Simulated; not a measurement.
This is a relaxation of cell and atoms with a plane-wave code on SnGe₃O₈ on the sites of the rutile structure (relaxed group Cmmm); the level of theory is r2SCAN. It starts from the PBE minimum.

```yaml
crystal:
  lattice:
    - [3.2562336512, -3.2100276809, 0.0]
    - [3.2562336512, 3.2100276809, 0.0]
    - [0.0, 0.0, 5.9915759396]
  atoms:
    - { symbol: Ge, position: [0.5, 0.5, 0.0] }
    - { symbol: Ge, position: [0.0, 0.0, 0.7566985443] }
    - { symbol: O, position: [0.1933477363, 0.1933477363, 0.0] }
    - { symbol: O, position: [0.8066522637, 0.8066522637, 0.0] }
    - { symbol: O, position: [0.699060506, 0.300939494, 0.7659650568] }
    - { symbol: O, position: [0.300939494, 0.699060506, 0.7659650568] }
    - { symbol: Sn, position: [0.5, 0.5, 0.5] }
    - { symbol: Ge, position: [0.0, 0.0, 0.2433014557] }
    - { symbol: O, position: [0.1813185624, 0.1813185624, 0.5] }
    - { symbol: O, position: [0.8186814376, 0.8186814376, 0.5] }
    - { symbol: O, position: [0.699060506, 0.300939494, 0.2340349432] }
    - { symbol: O, position: [0.300939494, 0.699060506, 0.2340349432] }
kpoints:
  mp_grid: { grid: [6, 6, 4] }
hamiltonian:
  xc: r2scan
scf:
  occupations: { method: fermi_dirac, width: 0.02 }
relax:
  f_tol: 0.005
  cell: {}
```

The trajectory has 8 recorded frames, each with fractional positions and then forces in eV/Å along x, y and z. The last, and any step after a large change of cell, is solved on a basis re-selected at its cell; pressure is positive in compression.

Step 1: energy 0.0 meV/atom from step 1, largest force component 0.122 eV/Å, pressure -9.76 GPa; a = 4.572 Å, b = 4.572 Å, c = 5.992 Å, α = 90.00°, β = 90.00°, γ = 89.18°
```
Ge 0.5000 0.5000 0.0000     0.000   0.000   0.000
Ge 0.0000 0.0000 0.7567     0.000   0.000   0.029
O  0.1933 0.1933 0.0000    -0.122   0.000   0.000
O  0.8067 0.8067 0.0000     0.122   0.000   0.000
O  0.6991 0.3009 0.7660     0.000   0.057   0.031
O  0.3009 0.6991 0.7660     0.000  -0.057   0.031
Sn 0.5000 0.5000 0.5000     0.000   0.000   0.000
Ge 0.0000 0.0000 0.2433     0.000   0.000  -0.029
O  0.1813 0.1813 0.5000    -0.079   0.000   0.000
O  0.8187 0.8187 0.5000     0.079   0.000   0.000
O  0.6991 0.3009 0.2340     0.000   0.057  -0.031
O  0.3009 0.6991 0.2340     0.000  -0.057  -0.031
```

Step 2: energy -12.6 meV/atom from step 1, largest force component 0.234 eV/Å, pressure -3.15 GPa; a = 4.526 Å, b = 4.526 Å, c = 5.932 Å, α = 90.00°, β = 90.00°, γ = 89.21°
```
Ge 0.5000 0.5000 0.0000     0.000   0.000   0.000
Ge 0.0000 0.0000 0.7564     0.000   0.000   0.019
O  0.1937 0.1937 0.0000     0.003   0.000   0.000
O  0.8063 0.8063 0.0000    -0.003   0.000   0.000
O  0.6991 0.3009 0.7654     0.000  -0.142   0.143
O  0.3009 0.6991 0.7654     0.000   0.142   0.143
Sn 0.5000 0.5000 0.5000     0.000   0.000   0.000
Ge 0.0000 0.0000 0.2436     0.000   0.000  -0.019
O  0.1824 0.1824 0.5000    -0.234   0.000   0.000
O  0.8176 0.8176 0.5000     0.234   0.000   0.000
O  0.6991 0.3009 0.2346     0.000  -0.142  -0.143
O  0.3009 0.6991 0.2346     0.000   0.142  -0.143
```

Step 3: energy -14.6 meV/atom from step 1, largest force component 0.119 eV/Å, pressure +0.39 GPa; a = 4.499 Å, b = 4.499 Å, c = 5.911 Å, α = 90.00°, β = 90.00°, γ = 89.21°
```
Ge 0.5000 0.5000 0.0000     0.000   0.000   0.000
Ge 0.0000 0.0000 0.7570     0.000   0.000  -0.034
O  0.1943 0.1943 0.0000     0.054   0.000   0.000
O  0.8057 0.8057 0.0000    -0.054   0.000   0.000
O  0.7000 0.3000 0.7664     0.000  -0.034   0.007
O  0.3000 0.7000 0.7664     0.000   0.034   0.007
Sn 0.5000 0.5000 0.5000     0.000   0.000   0.000
Ge 0.0000 0.0000 0.2430     0.000   0.000   0.034
O  0.1812 0.1812 0.5000     0.119   0.000   0.000
O  0.8188 0.8188 0.5000    -0.119   0.000   0.000
O  0.7000 0.3000 0.2336     0.000  -0.034  -0.007
O  0.3000 0.7000 0.2336     0.000   0.034  -0.007
```

Step 4: energy -14.6 meV/atom from step 1, largest force component 0.026 eV/Å, pressure +0.08 GPa; a = 4.500 Å, b = 4.500 Å, c = 5.914 Å, α = 90.00°, β = 90.00°, γ = 89.15°
```
Ge 0.5000 0.5000 0.0000     0.000   0.000   0.000
Ge 0.0000 0.0000 0.7568     0.000   0.000   0.006
O  0.1945 0.1945 0.0000     0.026   0.000   0.000
O  0.8055 0.8055 0.0000    -0.026   0.000   0.000
O  0.7001 0.2999 0.7664     0.000  -0.022  -0.004
O  0.2999 0.7001 0.7664     0.000   0.022  -0.004
Sn 0.5000 0.5000 0.5000     0.000   0.000   0.000
Ge 0.0000 0.0000 0.2432     0.000   0.000  -0.006
O  0.1817 0.1817 0.5000     0.004   0.000   0.000
O  0.8183 0.8183 0.5000    -0.004   0.000   0.000
O  0.7001 0.2999 0.2336     0.000  -0.022   0.004
O  0.2999 0.7001 0.2336     0.000   0.022   0.004
```

Step 5: energy -14.6 meV/atom from step 1, largest force component 0.010 eV/Å, pressure -0.02 GPa; a = 4.499 Å, b = 4.499 Å, c = 5.918 Å, α = 90.00°, β = 90.00°, γ = 89.14°
```
Ge 0.5000 0.5000 0.0000     0.000   0.000   0.000
Ge 0.0000 0.0000 0.7568     0.000   0.000   0.005
O  0.1946 0.1946 0.0000     0.010   0.000   0.000
O  0.8054 0.8054 0.0000    -0.010   0.000   0.000
O  0.7002 0.2998 0.7664     0.000  -0.010  -0.004
O  0.2998 0.7002 0.7664     0.000   0.010  -0.004
Sn 0.5000 0.5000 0.5000     0.000   0.000   0.000
Ge 0.0000 0.0000 0.2432     0.000   0.000  -0.005
O  0.1817 0.1817 0.5000    -0.003   0.000   0.000
O  0.8183 0.8183 0.5000     0.003   0.000   0.000
O  0.7002 0.2998 0.2336     0.000  -0.010   0.004
O  0.2998 0.7002 0.2336     0.000   0.010   0.004
```

Step 6: energy -14.7 meV/atom from step 1, largest force component 0.006 eV/Å, pressure 0.00 GPa; a = 4.498 Å, b = 4.498 Å, c = 5.919 Å, α = 90.00°, β = 90.00°, γ = 89.15°
```
Ge 0.5000 0.5000 0.0000     0.000   0.000   0.000
Ge 0.0000 0.0000 0.7569     0.000   0.000  -0.004
O  0.1947 0.1947 0.0000    -0.004   0.000   0.000
O  0.8053 0.8053 0.0000     0.004   0.000   0.000
O  0.7003 0.2997 0.7663     0.000   0.002   0.006
O  0.2997 0.7003 0.7663     0.000  -0.002   0.006
Sn 0.5000 0.5000 0.5000     0.000   0.000   0.000
Ge 0.0000 0.0000 0.2431     0.000   0.000   0.004
O  0.1817 0.1817 0.5000     0.003   0.000   0.000
O  0.8183 0.8183 0.5000    -0.003   0.000   0.000
O  0.7003 0.2997 0.2337     0.000   0.002  -0.006
O  0.2997 0.7003 0.2337     0.000  -0.002  -0.006
```

Step 7: energy -14.7 meV/atom from step 1, largest force component 0.000 eV/Å, pressure 0.00 GPa; a = 4.497 Å, b = 4.497 Å, c = 5.920 Å, α = 90.00°, β = 90.00°, γ = 89.15°
```
Ge 0.5000 0.5000 0.0000     0.000   0.000   0.000
Ge 0.0000 0.0000 0.7569     0.000   0.000   0.000
O  0.1947 0.1947 0.0000     0.000   0.000   0.000
O  0.8053 0.8053 0.0000     0.000   0.000   0.000
O  0.7003 0.2997 0.7664     0.000   0.000   0.000
O  0.2997 0.7003 0.7664     0.000   0.000   0.000
Sn 0.5000 0.5000 0.5000     0.000   0.000   0.000
Ge 0.0000 0.0000 0.2431     0.000   0.000   0.000
O  0.1817 0.1817 0.5000     0.000   0.000   0.000
O  0.8183 0.8183 0.5000     0.000   0.000   0.000
O  0.7003 0.2997 0.2336     0.000   0.000   0.000
O  0.2997 0.7003 0.2336     0.000   0.000   0.000
```

Step 8: energy -14.3 meV/atom from step 1, largest force component 0.000 eV/Å, pressure +0.02 GPa; a = 4.497 Å, b = 4.497 Å, c = 5.920 Å, α = 90.00°, β = 90.00°, γ = 89.15°
```
Ge 0.5000 0.5000 0.0000     0.000   0.000   0.000
Ge 0.0000 0.0000 0.7569     0.000   0.000   0.000
O  0.1947 0.1947 0.0000     0.000   0.000   0.000
O  0.8053 0.8053 0.0000     0.000   0.000   0.000
O  0.7003 0.2997 0.7664     0.000   0.000   0.000
O  0.2997 0.7003 0.7664     0.000   0.000   0.000
Sn 0.5000 0.5000 0.5000     0.000   0.000   0.000
Ge 0.0000 0.0000 0.2431     0.000   0.000   0.000
O  0.1817 0.1817 0.5000     0.000   0.000   0.000
O  0.8183 0.8183 0.5000     0.000   0.000   0.000
O  0.7003 0.2997 0.2336     0.000   0.000   0.000
O  0.2997 0.7003 0.2336     0.000   0.000   0.000
```

The walk took 7 steps and changed the volume by -4.4 %. The last SCF, on a fresh basis, lies 14.3 meV an atom below the first. Final cell: it is orthorhombic, Cmmm (No. 65); a = 6.313 Å, b = 6.407 Å, c = 5.920 Å in the conventional setting, 9.98 Å³ an atom. Around Ge lie 6 O at 1.87–1.96 Å; around Ge lie 6 O at 1.89–1.92 Å; around O lie 3 Ge at 1.90–1.96 Å; around O lie 2 Ge at 1.87–1.89 Å and 1 Sn at 2.02 Å; around Sn lie 6 O at 2.02–2.04 Å; around O lie 2 Ge at 1.92 Å and 1 Sn at 2.04 Å.

Wall time 21 s on 1 × NVIDIA H100 80GB HBM3 with 2 threads of AMD EPYC 7R13 Processor (Zen 3) (shared host), load about 0.7 per core; peak host memory 1.2 GiB.

The cell comes from a prototype generator: it can be a known phase or a hypothetical one. Spin polarisation is off.
